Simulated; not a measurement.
A trial cell of VSe2, before relaxation:

```cif
data_structure
_symmetry_space_group_name_H-M 'P 1'
_symmetry_Int_Tables_number 1
_cell_length_a 6.0101
_cell_length_b 6.0101
_cell_length_c 6.0101
_cell_angle_alpha 98.843
_cell_angle_beta 98.843
_cell_angle_gamma 133.832
_cell_volume 144.06
loop_
_atom_site_label
_atom_site_type_symbol
_atom_site_fract_x
_atom_site_fract_y
_atom_site_fract_z
_atom_site_occupancy
V1 V 0.75000 0.25000 0.50000 1
V2 V 0.00000 0.00000 0.00000 1
Se1 Se 0.87500 0.12500 0.75000 1
Se2 Se 0.37500 0.12500 0.25000 1
Se3 Se 0.87500 0.62500 0.75000 1
Se4 Se 0.87500 0.12500 0.25000 1
```

These are results of an electronic-structure code, DFT PBE, scalar-relativistic, plane waves, PAW, not measurements. Cutoff 420 eV, Gaussian smearing, Γ-centred meshes. Cell and atoms relax first on a coarse mesh and then on a finer one. In between, the cell is made exact in the group found at 0.06 Å. In metals the finer mesh still leaves noise of several meV/atom or more. The steps can't lower the symmetry of their start. Collinear spin, starting moments V 2.0 (×2) μB.

A guess keeps its type if space group and coordination stay and the shape of the cell changes little (axis ratios within about 15 %, angles within 6°); the volume may change.

Q: Will the relaxed cell still be of the starting type?

A: It doesn't keep its type. The symmetry goes from I4_1/amd (No. 141) to Fd-3m (No. 227). The end has the beta-cristobalite type. The volume per atom grows by 107.6 %, from 24.0 to 49.8 Å³. The shortest distance goes from 2.04 Å (V–Se) to 2.30 Å (V–Se). Counting neighbours within 15 % of an atom's shortest distance, the start has Se 2, V 4 and the end Se 2, V 4. In detail, at the end V is surrounded by 4 Se at 2.30 Å; around Se lie 2 V at 2.30 Å.

```cif
data_structure
_symmetry_space_group_name_H-M 'P 1'
_symmetry_Int_Tables_number 1
_cell_length_a 7.5065
_cell_length_b 7.5065
_cell_length_c 7.5065
_cell_angle_alpha 60.000
_cell_angle_beta 60.000
_cell_angle_gamma 60.000
_cell_volume 299.09
loop_
_atom_site_label
_atom_site_type_symbol
_atom_site_fract_x
_atom_site_fract_y
_atom_site_fract_z
_atom_site_occupancy
V1 V 0.25000 0.25000 0.25000 1
V2 V 0.00000 0.00000 0.00000 1
Se1 Se 0.12500 0.12500 0.62500 1
Se2 Se 0.12500 0.12500 0.12500 1
Se3 Se 0.12500 0.62500 0.12500 1
Se4 Se 0.62500 0.12500 0.12500 1
```

The last run used collinear spin, an 8×8×8 mesh for its 6-atom cell and Gaussian smearing of 0.10 eV. The end has I4_1/amd (No. 141) at a tolerance of 0.01 Å; the cell shown is made exact in the group found at 0.05 Å. No Hubbard U is applied to the 3d shell of V. Another magnetic order may lie lower. A structure relaxed within its symmetry needn't be a true minimum.

Wall time of the runs with 6 atoms in the input, where recorded: PBE single point, 26 s; PBE cell relaxation (2 runs), 12 to 16 min each. They ran on one thread of Intel Xeon Platinum 8259CL (Skylake/Cascade Lake). Launch command: `dft run input.yaml --threads 1 --pin off --max-ram 2560MiB --backend cpu --events-out ev --progress --plain --runs-dir out`. The times give a sense of scale, and aren't a controlled comparison. The hosts were shared, and the program was a development build.
